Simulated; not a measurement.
Structure: GaAs in the 4H polytype structure, at its r2SCAN minimum. It is hexagonal, P6_3mc (No. 186); a = 4.001 Å, c = 13.120 Å in the conventional setting, 22.74 Å³ an atom. Ga is surrounded by 4 As at 2.45 Å; Ga is surrounded by 4 As at 2.45–2.47 Å; As is surrounded by 4 Ga at 2.45 Å; As is surrounded by 4 Ga at 2.45–2.47 Å.

```xyz
8
Lattice="4.0013 0.0000 0.0000 -2.0007 3.4653 0.0000 0.0000 0.0000 13.1198" Properties=species:S:1:pos:R:3 pbc="T T T"
Ga    0.0000    0.0000    0.0047
Ga    0.0000    2.3102    3.2781
Ga    0.0000    0.0000    6.5647
Ga    2.0007    1.1551    9.8380
As    0.0000    0.0000    2.4538
As    0.0000    2.3102    5.7432
As    0.0000    0.0000    9.0137
As    2.0007    1.1551   12.3031
```

3 runs of a PAW code on this cell differ in the functional (and in the settings that go with it). Levels are in eV from each run's valence top; v1 is the last filled band, c1 the first empty one.

Run A, mean stress +0.6 GPa (compression positive):
```tsv
point	v2	v1	c1	c2
Γ	0.00	0.00	1.37	1.57
M	-1.62	-1.27	1.76	1.85
K	-2.48	-1.83	2.91	3.69
A	-0.25	-0.25	1.74	1.74
L	-1.60	-1.60	2.13	2.13
H	-2.27	-2.27	2.86	2.86
```

Run B, mean stress 0.0 GPa (compression positive):
```tsv
point	v2	v1	c1	c2
Γ	0.00	0.00	0.97	1.21
M	-1.56	-1.22	1.40	1.50
K	-2.37	-1.76	2.52	3.28
A	-0.24	-0.24	1.36	1.36
L	-1.53	-1.53	1.78	1.78
H	-2.16	-2.16	2.50	2.50
```

Run C, mean stress +0.4 GPa (compression positive):
```tsv
point	v2	v1	c1	c2
Γ	0.00	0.00	1.94	2.19
M	-1.65	-1.30	2.38	2.48
K	-2.53	-1.86	3.56	4.36
A	-0.26	-0.26	2.36	2.36
L	-1.63	-1.63	2.77	2.77
H	-2.31	-2.31	3.50	3.50
```

Task: Match the runs to r2SCAN, HSE06, PBE0.

Result: A is HSE06, B is r2SCAN, C is PBE0. In order of the gap: r2SCAN 0.97, HSE06 1.37, PBE0 1.94 eV. The stress vanishes for r2SCAN, which relaxed the cell.

All values are calculated for a non-magnetic cell, which may be hypothetical.

Spin-orbit coupling is left out.

The program warns that its thresholds are loose for a hybrid's stress.

The meshes of the hybrids are coarse, so their gaps aren't converged to the digits shown.

Wall time of the runs with 8 atoms in the input: PBE band structure, 30 s on 2 threads; r2SCAN single point, 32 s on 2 threads; r2SCAN relaxation, 44 s on 2 threads; PBE relaxation, 71 s on 2 threads; HSE06 single point, 82 s on one NVIDIA H100 GPU, with 2 threads; PBE0 single point, 1.7 min on one NVIDIA H100 GPU, with 2 threads. They ran on 2 threads of AMD EPYC 7R13 (Zen 3), plus one NVIDIA H100 GPU for 2 of the runs. This isn't a like-for-like benchmark. The hosts were shared, so the times are rough. The program was a development build.
